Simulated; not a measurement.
Input deck for the program, then the block of the output on the nuclei.

The cell is a COD entry, relaxed with PBE at fixed cell and then changed (volume scaled by 1.02, ions relaxed).

```yaml
crystal:
  lattice:
    - [2.1491398175, 1.2408064521, 13.4216327721]
    - [-2.1491398175, 1.2408064521, 13.4216327721]
    - [0.0, -2.4816129043, 13.4216327721]
  atoms:
    - { symbol: Bi, position: [0.1446091762, 0.1446091762, 0.1446091762] }
    - { symbol: Bi, position: [0.8553908238, 0.8553908238, 0.8553908238] }
    - { symbol: Bi, position: [0.2872574071, 0.2872574071, 0.2872574071] }
    - { symbol: Bi, position: [0.7127425929, 0.7127425929, 0.7127425929] }
    - { symbol: Se, position: [0.4177129521, 0.4177129521, 0.4177129521] }
    - { symbol: Se, position: [0.5822870479, 0.5822870479, 0.5822870479] }
    - { symbol: Se, position: [0.0, 0.0, 0.0] }
kpoints:
  mp_grid: { grid: [13, 13, 13] }
scf:
  occupations: { method: fermi_dirac, width: 0.05 }
hamiltonian:
  xc: pbe
  pseudopotentials: { kind: paw }
output:
  forces: true
  stress: true
  populations: true
  efg: { quadrupole_moments_barn: { Bi: -0.516 }, contact_densities: true }
  write_density: true
  write_potential: true
  elf: true
  volumetric_format: npy
relax:
  f_tol: 0.02
  max_steps: 60
```

```sh
dft run input.yaml --threads 1 --pin off --max-ram 3072MiB --backend cpu --events-out ev --progress --plain --runs-dir out
```

The run relaxes the ions first, and the block belongs to the relaxed positions.

Of the output, the block on the nuclei alone is shown; the set-up, the SCF iterations, energies, forces and stress are cut.

```
--- PAW observables at the nuclei: V_zz in 10²¹ V/m², potentials from the cell's mean, atoms counted from 1 ---
  atom   1  Bi V_zz =    +6.852184   η = 0.0000   by run symmetry: allowed   C_q = -85.4935 MHz
            electrostatic potential = -17829.732950 V   contact ρ = 17906358.270985 e/Å³
  atom   2  Bi V_zz =    +6.852184   η = 0.0000   by run symmetry: allowed   C_q = -85.4935 MHz
            electrostatic potential = -17829.732950 V   contact ρ = 17906358.270985 e/Å³
  atom   3  Bi V_zz =    -5.162239   η = 0.0000   by run symmetry: allowed   C_q = +64.4083 MHz
            electrostatic potential = -17828.499337 V   contact ρ = 17906666.233406 e/Å³
  atom   4  Bi V_zz =    -5.162239   η = 0.0000   by run symmetry: allowed   C_q = +64.4083 MHz
            electrostatic potential = -17828.499337 V   contact ρ = 17906666.233406 e/Å³
  atom   5  Se V_zz =    -2.598338   η = 0.0000   by run symmetry: allowed
            electrostatic potential = -4712.405873 V   contact ρ = 262895.608983 e/Å³
  atom   6  Se V_zz =    -2.598338   η = 0.0000   by run symmetry: allowed
            electrostatic potential = -4712.405873 V   contact ρ = 262895.608983 e/Å³
  atom   7  Se V_zz =    +2.517827   η = 0.0000   by run symmetry: allowed
            electrostatic potential = -4712.499722 V   contact ρ = 262889.856861 e/Å³
```

The relaxation (3 steps) took 4.5 min of wall time (4.4 min of CPU time) and 2.6 GiB at its peak, on 1 thread of Intel Xeon 6975P-C (Granite Rapids) (x86_64; 16 cores open to the job, memory cap 3.0 GiB, no GPU), a shared host with a load of 0.1 a core.

With no gap above 0.1 eV, as in a metal, the gradients can converge slowly in k. Spin–orbit coupling is left out, which by the program's warning shifts gradients at and beside heavy atoms such as Bi by some per cent, and by up to a factor of two.
